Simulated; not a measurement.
Ag started in the widest void in zincblende AlP, 65 atoms, charge 0

All numbers come from an electronic-structure code (PAW, plane waves, no spin–orbit coupling) at the single k point (¼, ¼, ¼) without its symmetry partners. The atoms were relaxed with PBEsol in a fixed cell; other functionals are single points on those atoms unless said otherwise. The valence top and gap of the host come from its small cell on a dense mesh, with the band extrema sought between the mesh points, lined up by the mean potential, PBEsol gap 1.45 eV, r²SCAN gap 1.92 eV.

Relaxed structure:

```xyz
65
Lattice="10.9400 0.0000 0.0000 0.0000 10.9400 0.0000 0.0000 0.0000 10.9400" Properties=species:S:1:pos:R:3 pbc="T T T"
Al   10.9392    0.0009   10.9373
Al   10.9195   10.9190    5.4528
Al   10.9167    5.4579   10.9127
Al   10.9319    5.4719    5.4670
Al    5.4575   10.9195   10.9147
Al    5.4745   10.9302    5.4713
Al    5.4732    5.4746   10.9262
Al    5.5743    5.5777    5.5727
Al    2.7302    2.7301   10.9211
Al    2.6437    2.6405    5.5554
Al    2.7486    8.2318   10.9102
Al    2.7346    8.2176    5.4681
Al    8.2298    2.7496   10.9130
Al    8.2188    2.7334    5.4697
Al    8.2046    8.2066   10.9392
Al    8.2352    8.2346    5.4516
Al    2.7295   10.9258    2.7265
Al    2.7486   10.9156    8.2262
Al    2.6389    5.5605    2.6329
Al    2.7342    5.4729    8.2137
Al    8.2287   10.9174    2.7455
Al    8.2064    0.0034    8.2024
Al    8.2167    5.4742    2.7292
Al    8.2345    5.4544    8.2298
Al   10.9241    2.7317    2.7266
Al   10.9165    2.7483    8.2270
Al   10.9147    8.2310    2.7446
Al    0.0032    8.2051    8.2004
Al    5.5576    2.6419    2.6374
Al    5.4732    2.7338    8.2162
Al    5.4719    8.2211    2.7298
Al    5.4550    8.2362    8.2310
P     1.3695    1.3723    1.3673
P     1.3099    1.3102    6.8982
P     1.3071    6.9051    1.3029
P     1.3731    6.8387    6.8333
P     6.9019    1.3113    1.3064
P     6.8390    1.3745    6.8367
P     6.8371    6.8411    1.3698
P     6.9126    6.9140    6.9097
P     4.1020    4.1046    1.3394
P     4.1098    4.1087    6.8622
P     4.1057    9.5766    1.3638
P     4.1050    9.5760    6.8383
P     9.5738    4.1092    1.3647
P     9.5768    4.1068    6.8385
P     9.5739    9.5772    1.3604
P     9.5781    9.5796    6.8470
P     4.1038    1.3433    4.0995
P     4.1061    1.3692    9.5706
P     4.1075    6.8671    4.1021
P     4.1056    6.8439    9.5712
P     9.5744    1.3694    4.1033
P     9.5751    1.3655    9.5728
P     9.5757    6.8429    4.1024
P     9.5761    6.8531    9.5733
P     1.3462    4.1031    4.0981
P     1.3682    4.1083    9.5707
P     1.3681    9.5748    4.1030
P     1.3615    9.5772    9.5712
P     6.8655    4.1096    4.1063
P     6.8422    4.1077    9.5728
P     6.8424    9.5763    4.1031
P     6.8503    9.5797    9.5742
Ag    4.1119    4.1158    4.1072
```

Chemical potentials μ are those of reference phases of the elements at zero temperature by the same functional (the usual solids, diamond for C, grey Sn, and the molecules H2, N2, O2, F2, Cl2, Br2 and S8).

```
functional  E(defect) − E(host) − Σ nμ + q·E_VBM (eV)  monopole (eV)  alignment (eV)  formation energy at E_F = VBM (eV)  moment (μB)             wall time, shared host
    PBEsol                                       2.58           0.00            0.00                                2.58          1.0  10 s on NVIDIA GB300 (relaxation)
```

**Question.** Estimate the formation energy and moment that r²SCAN gives on these atoms.

**Answer.** 3.26 eV at E_F = VBM, moment 1.0 μB.

r²SCAN one-electron levels near the gap (the ten most localised at most), from the host's valence top:

```
level (eV)  spin  filling  atoms sharing it  element of the atom with most weight
     -0.25    up     1.00              34.4                                spread
     -0.25    up     1.00              34.5                                spread
     -0.24  down     1.00              34.2                                spread
     -0.24  down     1.00              34.4                                spread
     -0.10    up     1.00              44.6                                spread
     -0.10    up     1.00              45.0                                spread
     -0.09  down     1.00              43.5                                spread
     -0.08  down     1.00              43.9                                spread
      2.07    up     1.00              41.4                                spread
      2.21  down     0.00              43.5                                spread
```

All elements are taken at their own reference at once; growth conditions shift these energies, within the limits that competing phases set.

One k point and a cell of this size can leave errors of several tenths of an eV in such numbers.
